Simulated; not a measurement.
**EuMn2P2: one geometry, two states**

Aim: solve EuMn2P2 (a distorted cell) from each of its saved states, at one geometry and mesh, and see which is lowest and how they differ.

Program: an electronic-structure code. Level of theory: DFT, PBE, plane waves, PAW. These are calculated values, not measurements.

## 1. Geometry

Cell: a = 4.195 Å, b = 4.210 Å, c = 7.122 Å, α = 89.85°, β = 89.98°, γ = 59.84°. Nearest neighbours (Å): Eu1: 6 P at 2.93 to 3.24, 6 Mn at 3.15 to 3.79; P2: 4 Mn at 2.15 to 2.69, 3 Eu at 2.96 to 3.11; P3: 4 Mn at 2.10 to 2.99, 2 Eu at 2.93 to 3.01; Mn4: 3 P at 2.10 to 2.70; Mn5: 3 P at 2.15 to 2.69.

Structure file:

```xyz
5
Lattice="2.0883 3.6377 0.0008 -2.1041 3.6468 0.0054 -0.0079 0.0061 7.1224" Properties=species:S:1:pos:R:3 pbc="T T T"
Eu   -2.0025    3.7130    0.0807
P     0.2005    2.5277    1.9291
P    -0.1475    4.9985    5.3433
Mn    0.2085    2.1831    4.5354
Mn   -0.0475    5.1746    2.3589
```

The states: A, Eu1 up, Mn4 down, Mn5 up (collinear spin); B, Eu1 up, Mn4 up, Mn5 down (collinear spin). Each run reads its own saved solution as saved_state.

## 2. Run from state A

Contents of input.yaml:

```yaml
crystal:
  lattice:
    - [2.088277, 3.637732, 0.000784]
    - [-2.104057, 3.646843, 0.005412]
    - [-0.007858, 0.006074, 7.122417]
  atoms:
    - { symbol: Eu, position: [0.033395, 0.984817, 0.010582], spin: 7.0 }
    - { symbol: P, position: [0.396462, 0.297192, 0.270582] }
    - { symbol: P, position: [0.654304, 0.716717, 0.749598] }
    - { symbol: Mn, position: [0.351264, 0.247173, 0.636556], spin: -4.5 }
    - { symbol: Mn, position: [0.702034, 0.718103, 0.330574], spin: 4.5 }
kpoints:
  mp_grid: { grid: [5, 5, 3], shift: [0.5, 0.0, 0.5] }
magnetization:
  spin_polarized: true
scf:
  occupations: { method: methfessel_paxton, width: 0.0991 }
  lower_state_search: "off"
  max_iter: 200
hamiltonian:
  pseudopotentials: { kind: paw }
  xc: pbe
basis:
  ecutwfc: 420
  fft_grid_basis: typed
output:
  forces: true
  stress: true
  eigenvalues: true
  bader: true
  populations: true
  elf: true
  write_potential: true
  volumetric_format: npy
  dos:
    e_range: [-12, 8]
    de: 0.05
    projected: { site_lists: { Eu: [Eu], Mn: [Mn], P: [P] } }
checkpoint:
  read: saved_state
```

## 4. State B: the run

Edit input.yaml of step 2 so:

```diff
@@ -6,7 +6,7 @@
   atoms:
-    - { symbol: Eu, position: [0.033395, 0.984817, 0.010582], spin: 7.0 }
+    - { symbol: Eu, position: [0.033395, 0.984817, 0.010582] }
     - { symbol: P, position: [0.396462, 0.297192, 0.270582] }
     - { symbol: P, position: [0.654304, 0.716717, 0.749598] }
-    - { symbol: Mn, position: [0.351264, 0.247173, 0.636556], spin: -4.5 }
-    - { symbol: Mn, position: [0.702034, 0.718103, 0.330574], spin: 4.5 }
+    - { symbol: Mn, position: [0.351264, 0.247173, 0.636556] }
+    - { symbol: Mn, position: [0.702034, 0.718103, 0.330574] }
 kpoints:
```

(Steps that only read results are left out.)

**Question.** What will these runs give? Wanted: for each run, free energy; largest site moment; size of the net moment; gap; pressure; largest force.

The runs gave:

| state | free energy (meV/atom) | largest site moment (μB) | size of the net moment (μB/cell) | gap (eV) | pressure (GPa) | largest force (eV/Å) | SCF cycles |
| --- | --- | --- | --- | --- | --- | --- | --- |
| A | 18.7 | 6.64 | 6.86 | metal | -1.8 | 3.60 | 14 |
| B | 0.0 | 6.63 | 7.00 | metal | -1.9 | 3.70 | 12 |

State B lies lowest, 18.7 meV per atom under state A. The atoms are far from rest (forces to 3.7 eV/Å), so order and character hold for this geometry alone. Every run converged, so convergence alone does not show that a state is the lowest.

Keep in mind: an open f shell without a U or exact exchange, whose levels then sit too near the Fermi level; the k mesh is coarse for a cell without a gap.

Cost: of two timed runs behind this (inputs of 5 atoms), the shorter needed 2.4 min of wall time and the longer 2.5 min, on one thread (processor not recorded). The program was a development build.
